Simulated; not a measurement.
Input

```yaml
crystal:
  lattice:
    - [-2.4373892368, 2.4373892368, 2.4373892368]
    - [2.4373892368, -2.4373892368, 2.4373892368]
    - [2.4373892368, 2.4373892368, -2.4373892368]
  atoms:
    - { symbol: Sr, position: [0.0, 0.0, 0.0] }
hamiltonian:
  xc: rpbe
  pseudopotentials:
    kind: paw
    paw:
      Sr: "pseudopotentials/Sr.paw"
basis:
  ecutwfc: 420
  fft_grid_basis: typed
kpoints:
  mp_grid: { grid: [15, 15, 15], shift: [0, 0, 0] }
magnetization:
  spin_polarized: false
scf:
  occupations: { method: fermi_dirac, width: 0.1 }
```

Terminal output

```
Engine: dft, x86_64-unknown-linux-gnu
Pseudopotentials: kind: paw
Pseudopotential: Sr, paw, valence charge 10, recommended cutoff 420 eV (normal) 
Functional definition: RPBE
  parameter kappa = 0.804
  parameter beta = 0.06672455060314922
  exchange = rpbe_x(kappa = kappa, mu = beta*pi^2/3)
  correlation = pbe_c(beta = beta)
Crystal: 1 atoms, lattice volume = 57.921 Å³
Basis set: ecut = 420 eV, 1157 PW (Γ)
Bands: 9, of which v1, the nominal top of the filled ones, is band 5 counted from 1 (4 counted from 0)
Symmetry: 48 space group operations
Space group: Im-3m (ITA 229), of the structure as read, at distance tolerance 3.9e-5 Å
k-points: 120 of 3375
Non-local potential: Sr, projectors of the file, l = 0: 3, l = 1: 2, l = 2: 2
PAW form: soft (Blöchl's): semilocal exchange-correlation on the pseudo side does not see the compensation charge
PAW frozen core: Sr, regenerated for the run's functional, and the local potential with it (the file was generated under x = pbe(κ = 0.804, μ = 0.2195149727645171), c = pbe(β = 0.06672455060314922))
PAW one-centre angular grid: Sr, 110 points (default); XC on 64 Gauss nodes
Initial density: superposition of atomic densities (neutral atoms: chi_scale 0, normalization atom), corrected by the library's trained network
Initial wavefunctions: pseudopotential atomic-orbital guess
Functional: x = rpbe, c = pbe(β = 0.06672455060314922)
SCF iter   1: F=—  HF=-3551.038201 eV  |F-HF|=—  |Δ(HF+E_count)|=         —  Δρ=1.40e-3  dr2=7.18e-4  ethr=1.77e-3  ⟨swp⟩=6.9  Hψ=9498  notcnv=0
SCF iter   2: F=—  HF=-3551.039468 eV  |F-HF|=—  |Δ(HF+E_count)|=   1.27e-3  Δρ=9.85e-4  dr2=3.66e-4  ethr=7.18e-6  ⟨swp⟩=2.7  Hψ=2842  notcnv=0
SCF iter   3: F=—  HF=-3551.039941 eV  |F-HF|=—  |Δ(HF+E_count)|=   4.73e-4  Δρ=2.90e-4  dr2=2.96e-5  ethr=3.66e-6  ⟨swp⟩=3.0  Hψ=1737  notcnv=0
SCF iter   4: F=—  HF=-3551.039947 eV  |F-HF|=—  |Δ(HF+E_count)|=   5.72e-6  Δρ=1.41e-4  dr2=9.76e-6  ethr=2.96e-7  ⟨swp⟩=1.0  Hψ=1080  notcnv=0
SCF iter   5: F=—  HF=-3551.039946 eV  |F-HF|=—  |Δ(HF+E_count)|=   8.31e-7  Δρ=3.46e-5  dr2=4.61e-7  ethr=9.76e-8  ⟨swp⟩=2.0  Hψ=1223  notcnv=0
SCF iter   6: F=-3551.039946 eV  HF=-3551.039946 eV  |F-HF|=4.11e-9  |Δ(HF+E_count)|=   7.36e-8  Δρ=4.47e-6  dr2=7.49e-9  ethr=1.00e-9  ⟨swp⟩=3.0  Hψ=2545  notcnv=0
SCF 1 converged in 6 iterations: F = -3551.039946 eV  dr2 = 7.49e-9
SCF converged after 6 iterations
Free energy (F): -3551.039946 eV
Harris-Foulkes:  -3551.039946 eV  (|F-HF|=4.11e-9)
Internal energy: -3550.990899 eV  (E = F + TS)
E sigma→0 (E₀):  -3551.015423 eV
Entropy (-TS):   -0.049047 eV (-49.047 meV/atom)
Fermi energy:    4.810024 eV
--- Per-component energies (eV) ---
  E_band       = -139.871415
  E_kinetic    = 241.302560
  E_local      = -784.007328  (includes V_loc(G=0)·N_el)
  E_nonlocal   = 201.665229
  E_hartree    = 200.150478
  E_xc         = -171.712334
  E_vxc        = -159.181035  (∫ρ·V_xc dr)
  E_paw        = -2700.824645  (= ΣΔE_a)
  E_vpaw       = -39.952826  (= ΣTr[D̂ρ^β])
  E_aug_tail   = -0.000001  (compensation charges beyond the density's cutoff)
  E_ewald      = -537.497978
  E_core_change = -0.066880  (= ΣΔE_core)
  E_smearing   = -0.049047  (= −TS)
  E_closure    = -0.000000  (closes the sum)
  Σ components = -3551.039946   (vs F -3551.039946, Δ=0.00e0)
```

Time and hardware: the run behind this took 2.1 s on 2 threads (processor not recorded). The program was a development build.
